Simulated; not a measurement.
## 5 guesses for In2SnTe2 and where they end

Computed with an electronic-structure code, DFT PBE, scalar-relativistic, plane waves, PAW. Settings: cutoff 420 eV, Γ-centred meshes spaced at most about 0.3 Å⁻¹, and about 0.25 Å⁻¹ or finer for metals (2π included), Gaussian smearing. No spin polarisation in the final relaxations.

Each guess was relaxed in cell and atoms at zero pressure, within the symmetry of its start. These are static total energies at zero pressure. Coordination counts Te atoms around In and Sn (those within 1.25 times the shortest such distance or 1.15 times the sum of covalent radii; a plus sign parts nearer from farther groups; the shortest distance is added where it is long for a bond).

```
guess     made from  start group  V start (Å³/atom)  end group  V end (Å³/atom)  coordination at the end  gap on mesh (eV)  E over the lowest end (meV/atom)
    1   Na2CN2 type         C2/m               25.4       C2/m             31.8               In 3, Sn 2                 0                               124
    2   random cell       P4/mmm               35.4     P4/mmm             34.0  In 1, Sn 2+8 from 4.6 Å                 0                               351
    3   random cell         P6mm               35.1       P6mm             32.3    In 2, Sn 6 from 3.6 Å                 0                               291
    4  BaP2Pd2 type       P4/mmm               29.3          ?                ?                        ?                 ?                                 ?
    5  EuMn2P2 type        P-3m1               28.1      P-3m1             34.0               In 3, Sn 6                 0                                 0
```

Guess 4 as it starts:

```xyz
5
Lattice="4.7748 0.0000 0.0000 0.0000 4.7748 0.0000 0.0000 0.0000 6.4160" Properties=species:S:1:pos:R:3 pbc="T T T"
In    2.3874    0.0000    3.2080
In    0.0000    2.3874    3.2080
Sn    0.0000    0.0000    0.0000
Te    2.3874    2.3874    4.5253
Te    2.3874    2.3874    1.8907
```

Problem. Fill in the missing row: what does this guess relax into, and where does it rank?

Solution. It ends in space group P4/mmm (No. 123), with a = 4.311 Å, c = 8.459 Å, 31.4 Å³/atom and no gap. It lies 167 meV/atom over the lowest end, above guess 1 and below guess 3. Counting Te atoms around In and Sn, this end has In 4 from 3.4 Å, Sn 8 from 3.5 Å and the lowest (guess 5) has In 3, Sn 6.

```cif
data_structure
_symmetry_space_group_name_H-M 'P4/mmm'
_symmetry_Int_Tables_number 123
_cell_length_a 4.3107
_cell_length_b 4.3107
_cell_length_c 8.4594
_cell_angle_alpha 90.000
_cell_angle_beta 90.000
_cell_angle_gamma 90.000
_cell_volume 157.19
loop_
_atom_site_label
_atom_site_type_symbol
_atom_site_symmetry_multiplicity
_atom_site_Wyckoff_symbol
_atom_site_fract_x
_atom_site_fract_y
_atom_site_fract_z
_atom_site_occupancy
In1 In 2 e 0.50000 0.00000 0.50000 1
Sn1 Sn 1 a 0.00000 0.00000 0.00000 1
Te1 Te 2 h 0.50000 0.50000 0.80465 1
```

Energies over the elements count from the elements' standard structures at the same level, with no fitted energy shifts. The references include grey tin.

Problem. Is the lowest end bound against the elements?

Solution. Yes: its formation energy is −0.22 eV/atom. A negative formation energy is needed for stability but isn't enough: competing phases decide.

Weakly bound directions are ill-defined at this level, which has no dispersion term (C2/m), and this can change margins and order among such cells. These runs have no spin–orbit coupling, which can matter for Te. The reference form of Te is held partly by dispersion forces, which this level lacks. Cells relaxed within their symmetry can be saddle points. A lower structure may well exist outside this small set. Some candidate types were left out of the draw beforehand, so a known form may be missing.

Cost: 5 of the runs behind this (PBE cell relaxation; inputs of 5 atoms) needed 64 s to 5.2 min of wall time each (median 76 s), on one thread of Intel Xeon 6975P-C (Granite Rapids). Launch command: `dft run input.yaml --threads 1 --pin off --max-ram 2560MiB --backend cpu --events-out ev --progress --plain --runs-dir out`. The hosts were shared, so the times are rough. The program was a development build.
